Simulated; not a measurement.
GeClI as a Janus 2H monolayer, relaxed with r2SCAN. The sheet's in-plane cell has a = 3.972 Å, b = 3.972 Å (γ = 120.0°), and its outermost atoms lie 3.53 Å apart along the normal. Around Ge lie 3 Cl at 2.77 Å and 3 I at 3.02 Å; around Cl lie 3 Ge at 2.77 Å; around I lie 3 Ge at 3.02 Å.

```yaml
crystal:
  lattice:
    - [3.97186, 0.00000, 0.00000]
    - [-1.98593, 3.43973, 0.00000]
    - [0.00000, 0.00000, 29.96697]
  atoms:
    - { symbol: Ge, position: [0.33333, 0.66667, 0.30485] }
    - { symbol: Cl, position: [0.66667, 0.33333, 0.35692] }
    - { symbol: I, position: [0.66667, 0.33333, 0.23922] }
```
Periodic in the plane only; c spans the vacuum.

3 runs of a plane-wave code on this cell differ in the functional (and in the settings that go with it). Levels are in eV from each run's valence top; v1 is the last filled band, c1 the first empty one.

Run A, mean stress -1.7 N/m (compression positive):
```
point     v5     v3     v1    c1    c2    c3
    Γ  -1.76  -0.85   0.00  2.95  3.30  3.30
    M  -3.41  -1.21  -0.75  2.40  3.48  3.79
    K  -3.10  -2.20  -0.53  2.35  4.16  4.31
```

Run B, mean stress 0.0 N/m (compression positive):
```
point     v5     v3     v1    c1    c2    c3
    Γ  -2.13  -0.77   0.00  4.68  4.95  4.95
    M  -3.80  -1.36  -0.81  3.99  5.14  5.49
    K  -3.52  -2.47  -0.49  3.90  5.90  6.11
```

Run C, mean stress 0.0 N/m (compression positive):
```
point     v5     v3     v1    c1    c2    c3
    Γ  -2.09  -0.75   0.00  4.00  4.26  4.26
    M  -3.73  -1.32  -0.79  3.31  4.45  4.78
    K  -3.47  -2.42  -0.47  3.21  5.19  5.40
```

Task: Match the runs to LDA, HSE06, PBE0.

Result: A is LDA, B is PBE0, C is HSE06. In order of the gap: LDA 2.35, HSE06 3.21, PBE0 3.90 eV.

Simulation only: spin-unpolarised, and no claim that this is the phase found in nature.

Spin-orbit coupling is left out, which matters wherever the heavy atoms make up the band edges.

The program warns that its thresholds are loose for a hybrid's stress.

The meshes of the hybrids are coarse, so their gaps aren't converged to the digits shown.

Wall time of the runs with 3 atoms in the input: LDA single point, 11 s; PBE band structure, 15 s; r2SCAN relaxation, 53 s; PBE relaxation, 77 s; HSE06 single point, 7 min; PBE0 single point, 7.1 min. They ran on 4 threads of Arm Neoverse N1. Launch command: `dft run input.yaml --threads 4 --pin off --max-ram 5529MiB --backend cpu --events-out ev --progress --plain --runs-dir out`. This isn't a like-for-like benchmark. The hosts were shared, and the program was a development build.
